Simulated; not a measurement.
The calculation used DFT PBE, scalar-relativistic, plane waves, PAW. All cells share a 420 eV cutoff and Γ-centred k meshes spaced at most about 0.3 Å⁻¹ (about 0.25 or finer for metals, 2π included). No spin polarisation.

Each guess is relaxed in cell and atoms at zero pressure, on a coarse mesh first where it starts far from rest and then on a converged one. The steps can't lower the symmetry of the start, but it can rise. Energies are static (0 K, no zero-point motion).

Two unrelaxed guesses for ZrAl3N4:

A.

```yaml
crystal:
  lattice:
    - [3.27615, 0.00000, 0.00000]
    - [-1.63808, 2.83723, 0.00000]
    - [0.00000, 0.00000, 11.28664]
  atoms:
    - { symbol: Zr, position: [0.66667, 0.33333, 0.00000] }
    - { symbol: Al, position: [0.33333, 0.66667, 0.75000] }
    - { symbol: Al, position: [0.33333, 0.66667, 0.25000] }
    - { symbol: Al, position: [0.66667, 0.33333, 0.50000] }
    - { symbol: N, position: [0.00000, 0.00000, 0.62500] }
    - { symbol: N, position: [0.00000, 0.00000, 0.12500] }
    - { symbol: N, position: [0.00000, 0.00000, 0.87500] }
    - { symbol: N, position: [0.00000, 0.00000, 0.37500] }
```

B.

```yaml
crystal:
  lattice:
    - [4.71637, 0.00000, 0.00000]
    - [0.00000, 4.71637, 0.00000]
    - [0.00000, 0.00000, 4.71637]
  atoms:
    - { symbol: Zr, position: [0.00000, 0.00000, 0.00000] }
    - { symbol: Al, position: [0.50000, 0.00000, 0.50000] }
    - { symbol: Al, position: [0.50000, 0.50000, 0.00000] }
    - { symbol: Al, position: [0.00000, 0.50000, 0.50000] }
    - { symbol: N, position: [0.00000, 0.50000, 0.00000] }
    - { symbol: N, position: [0.50000, 0.50000, 0.50000] }
    - { symbol: N, position: [0.00000, 0.00000, 0.50000] }
    - { symbol: N, position: [0.50000, 0.00000, 0.00000] }
```

Problem. Which guess leads to the lower structure, and by how much?

Solution. B ends lower, by 168 meV/atom. A: P-6m2 at 13.1 Å³/atom → P-6m2 at 9.8 Å³/atom; B: Pm-3m at 13.1 Å³/atom → Pm-3m at 9.9 Å³/atom. Counting N atoms around Al and Zr (those within 1.25 times the shortest such distance or 1.15 times the sum of covalent radii), the end of A and the end of B both have Zr 6, Al 6. End of A. Conventional cell: a = 2.944 Å, c = 10.460 Å. Around Zr lie 6 N at 2.25 Å, 6 Zr at 2.94 Å and 6 Al at 3.18 Å; around Al on a site of symmetry -6m2 lie 6 N at 2.12 Å; N on its first site is surrounded by 6 Al at 2.12–2.13 Å and 2 N at 2.49–2.53 Å; 2 more sites not described. End of B. Conventional cell: a = 4.289 Å. Zr has 6 N at 2.14 Å and 12 Al at 3.03 Å; Al is surrounded by 6 N at 2.14 Å, 4 Zr at 3.03 Å and 8 Al at 3.03 Å; N on a site of symmetry 4/mmm has 2 Zr at 2.14 Å and 4 Al at 2.14 Å; 1 more site not described.

Ends held by symmetry can be saddle points. Neither end is the lowest form computed: that has Zr and Al ordered on rock salt sites, space group P4/mmm (No. 123) and lies 129 meV/atom below the better end. A magnetic state wasn't ruled out in cells without spin, among them Pm-3m, P-6m2.

Some structure types and database cells were kept out of the candidates from the start, so a known form may be missing.
